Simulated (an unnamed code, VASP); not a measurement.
## TePt in VASP and in the unnamed code

```
Pt Te
1.0
     0.00000    3.24504    3.24504
     3.24504    0.00000    3.24504
     3.24504    3.24504    0.00000
Pt Te
1 1
Direct
  0.00000 0.00000 0.00000
  0.25000 0.25000 0.25000
```

Measurements of this composition are mostly on another form, of space group No. 166.

Alike in both runs: task single point; functional PBE; k mesh 7 × 7 × 7; occupations fermi-dirac, width 0.05 eV; no spin polarisation.

|  | VASP | unnamed code |
| --- | --- | --- |
| version | VASP 6.6.1 | unnamed code |
| potentials or method | VASP PAW PBE potentials, release 64 (Pt, Te) | unnamed-code PAW |
| plane-wave cutoff (eV) | 520 | 420 |
| valence electrons in the cell | 16 | 34 |

```tsv
	VASP	unnamed code	unnamed code less VASP
gap on the k mesh at the Fermi level (eV)	none	none	-
pressure (GPa)	-10.6	-10.5	+0.11
```

A gap of «none» marks a metal or a gap that the smearing closes. The two sets of potentials don't hold the same shells in valence.

Spin-orbit coupling is left out, which matters for the levels of Pt, Te.

Cost of the runs:

- unnamed code: 2.1 s of wall time on 1 thread of an Intel Xeon at 2.3 GHz, started by `dft run input.yaml --threads 1 --pin off --max-ram 3584MiB --backend cpu --events-out ev --progress --plain --runs-dir out`.

Each run was timed once on a shared host, so it is rough. A run may also have computed things that aren't shown. The unnamed code was a development build. These times show the scale of the cost.
